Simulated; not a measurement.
## Hf2ZrGe3: a bulk modulus from differences

The structure comes from a proposed guess, relaxed at this level; another structure or a mixture of phases may lie lower.

Method: DFT PBE, scalar-relativistic, plane waves, PAW. Plane waves to 420 eV, a 4×4×8 mesh through Γ for the 12-atom cell and 0.10 eV Gaussian smearing; no spin polarisation.

```cif
data_structure
_symmetry_space_group_name_H-M 'Cmcm'
_symmetry_Int_Tables_number 63
_cell_length_a 11.3655
_cell_length_b 10.1260
_cell_length_c 3.8878
_cell_angle_alpha 90.000
_cell_angle_beta 90.000
_cell_angle_gamma 90.000
_cell_volume 447.43
loop_
_atom_site_label
_atom_site_type_symbol
_atom_site_symmetry_multiplicity
_atom_site_Wyckoff_symbol
_atom_site_fract_x
_atom_site_fract_y
_atom_site_fract_z
_atom_site_occupancy
Zr1 Zr 4 c 0.50000 0.35762 0.25000 1
Hf1 Hf 8 g 0.66654 0.14197 0.75000 1
Ge1 Ge 8 g 0.83219 0.08964 0.25000 1
Ge2 Ge 4 c 0.50000 0.91047 0.75000 1
```

The cell was set to several volumes, with shape and atoms relaxed at each where symmetry leaves them free. Pressure is positive in compression, and energies count from the lowest row. No row has a gap on its mesh.

| row | V (Å³/atom) | P (GPa) | ΔE (meV/atom) |
| --- | --- | --- | --- |
| 1 | 16.406 | 21.03 | 130.6 |
| 2 | 16.965 | ? | ? |
| 3 | 17.524 | 8.81 | 29.1 |
| 4 | 18.084 | 4.04 | 6.8 |
| 5 | 18.643 | 0.00 | 0.0 |
| 6 | 19.202 | -3.42 | 6.2 |
| 7 | 19.762 | -6.34 | 23.4 |
| 8 | 20.507 | -9.51 | 60.6 |

**Question.** Find B = −V·ΔP/ΔV from rows 4 and 6 and from rows 1 and 3, and from the two its slope B′ and its value B0 at zero pressure.

**Answer.** Rows 4 and 6 give −(18.084 + 19.202)/2 × (-3.42 − (4.04))/(19.202 − 18.084) = 124.4 GPa at a mean pressure of 0.31 GPa. Rows 1 and 3 give −(16.406 + 17.524)/2 × (8.81 − (21.03))/(17.524 − 16.406) = 185.4 GPa at a mean pressure of 14.92 GPa. So B′ = (185.4 − 124.4)/(14.92 − (0.31)) = 4.18 and B0 = 124.4 − 4.18 × (0.31) = 123.1 GPa. A third-order Birch–Murnaghan fit to all the energies gives B0 = 123.8 GPa and B′ = 4.4.

**Question.** Estimate the pressure and energy of row 2.

**Answer.** From row 5, V0 = 18.643 × (1 + (0.00)/123.1) = 18.643 Å³/atom. Murnaghan's form P = (B0/B′)·[(V0/V)^B′ − 1] gives (123.1/4.18) × [(18.643/16.965)^4.18 − 1] = 14.23 GPa; the computed pressure is 14.40 GPa, so the estimate is off by -0.17 GPa. The work of compression from row 3, with the mean of the two pressures, gives ΔE = 29.1 + (14.23 + 8.81)/2 × (17.524 − 16.965)/160.2 × 1000 = 69.3 meV/atom (1 eV/Å³ = 160.2 GPa); the computed value is 69.2 meV/atom.

Spin–orbit coupling, which can matter for Hf, is left out. All volumes keep the k mesh of the relaxed cell. A later test with randomly moved atoms came back to the same energy, though modes that don't fit the test's cell weren't probed.

Wall-clock times with 12 atoms in the input, where recorded: PBE cell relaxation (2 runs), 71 s to 4 min each; PBE fixed-volume relaxation (7 runs), 3.1 to 4 min each. They ran on one thread of Intel Xeon 6975P-C (Granite Rapids). Launch command: `dft run input.yaml --threads 1 --pin off --max-ram 2560MiB --backend cpu --events-out ev --progress --plain --runs-dir out`. Each time covers all that its run computed. The hosts were shared, and the program was a development build.
